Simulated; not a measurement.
input.yaml

```yaml
crystal:
  lattice:
    - [-1.3213579542, 1.6075342597, 1.1786262675]
    - [1.6075342597, -1.3213579542, 1.1786262675]
    - [2.6935794958, 2.6935794958, -0.6544938399]
  atoms:
    - { symbol: Mn, position: [0.0416895037, 0.9583104963, 0.0] }
    - { symbol: Mn, position: [0.7083104963, 0.2916895037, 0.5] }
hamiltonian:
  xc: revpbe
  pseudopotentials:
    kind: paw
    paw:
      Mn: "pseudopotentials/Mn.paw"
basis:
  ecutwfc: 420
  fft_grid_basis: typed
kpoints:
  mp_grid: { grid: [16, 16, 9], shift: [0, 0, 0] }
magnetization:
  spin_polarized: false
scf:
  occupations: { method: fermi_dirac, width: 0.1 }
  lower_state_search: "off"
output:
  stress: true
  write_density: true
  write_potential: true
  elf: true
  volumetric_format: npy
```

Output

```
Engine: dft, x86_64-unknown-linux-gnu
Pseudopotentials: kind: paw
Pseudopotential: Mn, paw, valence charge 15, recommended cutoff 420 eV (normal) 
Functional definition: revPBE
  parameter kappa = 1.245
  parameter beta = 0.06672455060314922
  exchange = pbe_x(kappa = kappa, mu = beta*pi^2/3)
  correlation = pbe_c(beta = beta)
Crystal: 2 atoms, lattice volume = 19.145 Å³
Basis set: ecut = 420 eV, 373 PW (Γ)
Bands: 19, of which v1, the nominal top of the filled ones, is band 15 counted from 1 (14 counted from 0)
Symmetry: 4 space group operations
Space group: C2/c (ITA 15), of the structure as read, at distance tolerance 2.7e-5 Å
k-points: 617 of 2304
Non-local potential: Mn, projectors of the file, l = 0: 3, l = 1: 2, l = 2: 3, l = 3: 1
PAW form: soft (Blöchl's): semilocal exchange-correlation on the pseudo side does not see the compensation charge
PAW frozen core: Mn, regenerated for the run's functional, and the local potential with it (the file was generated under x = pbe(κ = 0.804, μ = 0.2195149727645171), c = pbe(β = 0.06672455060314922))
PAW one-centre angular grid: Mn, 590 points (default); XC on 64 Gauss nodes
Initial density: superposition of atomic densities (neutral atoms: chi_scale 0, normalization atom), corrected by the library's trained network
Initial wavefunctions: pseudopotential atomic-orbital guess
Functional: x = revpbe(κ = 1.245, μ = 0.2195149727645171), c = pbe(β = 0.06672455060314922)
SCF iter   1: F=—  HF=-7803.834068 eV  |F-HF|=—  |Δ(HF+E_count)|=         —  Δρ=5.47e-3  dr2=2.49e-3  ethr=1.77e-3  ⟨swp⟩=3.4  Hψ=42828  notcnv=0
SCF iter   2: F=—  HF=-7803.834784 eV  |F-HF|=—  |Δ(HF+E_count)|=   7.16e-4  Δρ=3.03e-3  dr2=7.69e-4  ethr=8.28e-6  ⟨swp⟩=2.3  Hψ=23596  notcnv=0
SCF iter   3: F=—  HF=-7803.835182 eV  |F-HF|=—  |Δ(HF+E_count)|=   3.97e-4  Δρ=4.23e-4  dr2=2.16e-5  ethr=2.56e-6  ⟨swp⟩=2.3  Hψ=15159  notcnv=0
SCF iter   4: F=—  HF=-7803.835179 eV  |F-HF|=—  |Δ(HF+E_count)|=   2.72e-6  Δρ=1.17e-4  dr2=1.32e-6  ethr=7.19e-8  ⟨swp⟩=2.5  Hψ=20555  notcnv=0
iter 5 did not close the SCF: its close was put off for the readings that it lacked (scf_convergence_deferred on its scf_iter line)
SCF iter   5: F=-7803.835179 eV  HF=-7803.835179 eV  |F-HF|=4.85e-8  |Δ(HF+E_count)|=   2.73e-8  Δρ=3.14e-5  dr2=6.27e-8  ethr=4.39e-9  ⟨swp⟩=2.0  Hψ=20045  notcnv=0
SCF iter   6: F=-7803.835179 eV  HF=-7803.835179 eV  |F-HF|=8.42e-9  |Δ(HF+E_count)|=  4.46e-11  Δρ=7.90e-6  dr2=4.10e-9  ethr=2.09e-10  ⟨swp⟩=6.6  Hψ=79398  notcnv=0
SCF 1 converged in 6 iterations: F = -7803.835179 eV  dr2 = 4.10e-9
SCF converged after 6 iterations
Free energy (F): -7803.835179 eV
Harris-Foulkes:  -7803.835179 eV  (|F-HF|=8.42e-9)
Internal energy: -7803.755654 eV  (E = F + TS)
E sigma→0 (E₀):  -7803.795417 eV
Entropy (-TS):   -0.079525 eV (-39.762 meV/atom)
Fermi energy:    23.195953 eV
--- Per-component energies (eV) ---
  E_band       = -230.162864
  E_kinetic    = 625.361065
  E_local      = -2877.492872  (includes V_loc(G=0)·N_el)
  E_nonlocal   = 470.981659
  E_hartree    = 1217.996425
  E_xc         = -234.801780
  E_vxc        = -300.949976  (∫ρ·V_xc dr)
  E_paw        = -2598.795761  (= ΣΔE_a)
  E_vpaw       = -584.052138  (= ΣTr[D̂ρ^β])
  E_aug_tail   = -0.000021  (compensation charges beyond the density's cutoff)
  E_ewald      = -4406.933306
  E_core_change = -0.071063  (= ΣΔE_core)
  E_smearing   = -0.079525  (= −TS)
  E_closure    = 0.000000  (closes the sum)
  Σ components = -7803.835179   (vs F -7803.835179, Δ=0.00e0)
--- Stress (GPa, compression-positive) ---
       45.237917       0.063344      -0.006328
        0.063344      45.237917      -0.006328
       -0.006327      -0.006327      45.138725
  P = ⅓ Tr σ = 45.2049 GPa (452.049 kbar)
--- Band table (eV; the first three rows and the last of 617) ---
  k-point 0: bands = ["-56.1607", "-55.9038", "-25.3160", "-24.3525", "-24.3523", "-24.2033", "-24.2032", "-24.1824", "14.4711", "18.1399", "22.0501", "22.0509", "22.0525", "22.6211", "22.6226", "23.2356", "23.2371", "24.1096", "25.0949"]
  k-point 1: bands = ["-56.1530", "-55.9116", "-25.2830", "-24.3481", "-24.3478", "-24.2180", "-24.2078", "-24.2077", "14.6183", "18.1404", "21.9899", "21.9968", "21.9991", "22.5598", "22.5613", "23.3675", "23.3690", "23.7103", "25.0915"]
  k-point 2: bands = ["-56.1310", "-55.9342", "-25.1877", "-24.3352", "-24.3349", "-24.3198", "-24.2209", "-24.2207", "15.0470", "18.0981", "21.8238", "21.9066", "21.9087", "22.4020", "22.4035", "22.8126", "23.6831", "23.6845", "25.0588"]
  k-point 616: bands = ["-55.8822", "-55.8678", "-25.2660", "-25.2277", "-24.5010", "-24.4895", "-24.4445", "-24.4430", "18.1048", "18.3393", "19.9667", "20.1896", "23.0963", "23.7160", "23.7458", "24.7170", "25.4794", "25.5159", "26.3165"]
```

The revPBE equation of state behind this (2 atoms in its input) took 4.1 s of wall time on 2 threads (processor not recorded). The program was a development build.
